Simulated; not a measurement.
Level of theory: DFT PBE, scalar-relativistic, plane waves, PAW. All cells share a 420 eV cutoff and Γ-centred k meshes spaced about 0.3 Å⁻¹ or finer (0.25 for metals, 2π included). These runs have no spin polarisation.

Temperature and zero-point effects are left out.

Compare these two cells of Si7Mo, each relaxed at this level.

A.

```cif
data_structure
_symmetry_space_group_name_H-M 'C222'
_symmetry_Int_Tables_number 21
_cell_length_a 4.9152
_cell_length_b 5.4779
_cell_length_c 9.2202
_cell_angle_alpha 90.000
_cell_angle_beta 90.000
_cell_angle_gamma 90.000
_cell_volume 248.25
loop_
_atom_site_label
_atom_site_type_symbol
_atom_site_symmetry_multiplicity
_atom_site_Wyckoff_symbol
_atom_site_fract_x
_atom_site_fract_y
_atom_site_fract_z
_atom_site_occupancy
Si1 Si 8 l 0.75294 0.03471 0.74861 1
Si2 Si 2 a 0.00000 0.00000 0.00000 1
Si3 Si 4 k 0.25000 0.25000 0.53785 1
Mo1 Mo 2 b 0.50000 0.00000 0.00000 1
```

B.

```cif
data_structure
_symmetry_space_group_name_H-M 'P4/mmm'
_symmetry_Int_Tables_number 123
_cell_length_a 3.2838
_cell_length_b 3.2838
_cell_length_c 10.5602
_cell_angle_alpha 90.000
_cell_angle_beta 90.000
_cell_angle_gamma 90.000
_cell_volume 113.88
loop_
_atom_site_label
_atom_site_type_symbol
_atom_site_symmetry_multiplicity
_atom_site_Wyckoff_symbol
_atom_site_fract_x
_atom_site_fract_y
_atom_site_fract_z
_atom_site_occupancy
Si1 Si 2 g 0.00000 0.00000 0.25046 1
Si2 Si 2 h 0.50000 0.50000 0.35812 1
Si3 Si 2 h 0.50000 0.50000 0.87950 1
Si4 Si 1 b 0.00000 0.00000 0.50000 1
Mo1 Mo 1 a 0.00000 0.00000 0.00000 1
```

Problem. Which is lower in energy, and by how much?

Solution. B is lower, by 78 meV/atom. A has space group C222 (No. 21), 15.5 Å³/atom and no gap on its mesh; B has space group P4/mmm (No. 123), 14.2 Å³/atom and no gap. Counting Si atoms around Mo (those within 1.25 times the shortest such distance or 1.15 times the sum of covalent radii, 1.27 where that leaves under three), A has Mo 8 and B has Mo 10. A and B both hold Si–Si bonds in all directions. The denser one is the lower, and pressure would at first widen the difference. Even the lower one lies +0.18 eV/atom against the reference forms of the elements (uncorrected), so neither is stable at this level. Both come from trial cells of a structure search.

Trial moments fell under 0.15 μB along the way in C222 and P4/mmm; another start might hold them. With atoms moved at random, A and B came back.

Wall-clock times, where recorded: PBE single point (2 runs, 8 atoms), 10 to 23 s each on one thread; PBE cell relaxation (2 runs, 8 atoms), 64 s to 2.9 min each on one thread; PBE phonon run, 3.6 min on 3 threads. They ran on Intel Xeon Platinum 8488C (Sapphire Rapids). Launch command of the longest: `dft run input.yaml --threads 3 --pin off --max-ram 7680MiB --backend cpu --events-out ev --progress --plain --runs-dir out`. The times give a sense of scale, and aren't a controlled comparison. The hosts were shared with other jobs. The program was a development build.
